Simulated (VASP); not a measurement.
# CHF: convergence, zero-field splitting by spin-spin coupling

CHF, molecule in box, 3 atoms in the cell. PBEsol, spin-spin zero-field splitting; PAW potentials C, H, F (PBE set). VASP 6.6.1.

Wanted: D within 1 %.

Spin moment (muB): 2.

The series start from PRECFOCK: Accurate; Cutoff (eV): 430; Vacuum (Å): 8. Each series keeps the choices made before it, and each single choice may use up half of a tolerance. Times cover all steps of a run.

## PRECFOCK

| PRECFOCK | D (MHz) | Time (s) |
|---|---|---|
| Accurate | 2.352e4 | 144 |
| Normal | 2.352e4 | 110 |
| Fast | 2.353e4 | 109 |

Chosen: Accurate; no other choice that stays within half of the tolerance saves 30 % of the time.

## Cutoff (eV)

| Cutoff (eV) | D (MHz) | Time (s) |
|---|---|---|
| 300 | 2.236e4 | 74 |
| 360 | 2.316e4 | 104 |
| 430 | 2.352e4 | 144 |
| 520 | 2.363e4 | 184 |
| 700 (reference) | 2.364e4 | 257 |

Chosen: 520, the loosest value from which every tighter one stays within half of the tolerance.

## Vacuum (Å)

| Vacuum (Å) | D (MHz) | Time (s) |
|---|---|---|
| 6 | 2.405e4 | 58 |
| 8 | 2.363e4 | 184 |
| 10 | 2.353e4 | 307 |
| 12 | 2.349e4 | 516 |
| 15 (reference) | 2.348e4 | 1513 |

Chosen: 10.

## All choices together

| Input | D (MHz) | Time (s) |
|---|---|---|
| default cutoff and precision without LASPH, at the starting vacuum (naive) | 2.344e4 | 49 |
| chosen settings | 2.353e4 | 307 |
| reference settings throughout | 2.349e4 | 2283 |

The tolerance is met.

## The input

INCAR.step1:
```
SYSTEM = HCF
  PREC = Accurate
  ENCUT = 520
  EDIFF = 1E-6
  NELM = 200
  ALGO = Normal
  ISMEAR = 0
  SIGMA = 0.01
  LREAL = .False.
  LASPH = .True.
  LMAXMIX = 4
  LORBIT = 11
  LWAVE = .True.
  LCHARG = .False.
  GGA = PS
  ISYM = 0
  ISPIN = 2
  NUPDOWN = 2
  MAGMOM = 0.6667 0.6667 0.6667
  NBANDS = 12
  IBRION = 2
  NSW = 40
  EDIFFG = -0.01
```

INCAR.step2, as INCAR.step1 but for:
```
- EDIFF = 1E-6
- LWAVE = .True.
- ISYM = 0
- IBRION = 2
- NSW = 40
- EDIFFG = -0.01
+ EDIFF = 1E-7
+ LWAVE = .False.
+ ISYM = 3
+ LDMATRIX = .True.
+ ISTART = 1
+ PRECFOCK = Accurate
```

KPOINTS:
```
k-points
0
Gamma
  1 1 1
```

POSCAR.step1:
```
HCF
1.0
   10.0000000000      0.0000000000      0.0000000000
    0.0000000000     12.5000000000      0.0000000000
    0.0000000000      0.0000000000     11.1000000000
C H F
1 1 1
Direct
    0.5000000000      0.5080000000      0.5225225200
    0.5000000000      0.5880000000      0.4819819800
    0.5000000000      0.4120000000      0.4774774800
```

Commands (each step's output is kept before the next begins):
```
cat potpaw_PBE.64/C/POTCAR potpaw_PBE.64/H/POTCAR potpaw_PBE.64/F/POTCAR > POTCAR
cp INCAR.step1 INCAR
cp POSCAR.step1 POSCAR
mpirun -np 4 vasp_std > vasp.out
cp CONTCAR POSCAR
cp INCAR.step2 INCAR
mpirun -np 4 vasp_std > vasp.out
```

The naive input happens to agree within the tolerance here, in 49 s.

Limits: The spin-orbit part of D isn't included; images across the vacuum add a share that falls as the box grows.

The chosen input took VASP 6.6.1 307 s on 4 cores (Intel Xeon 6975P-C (Granite Rapids)), a shared host.
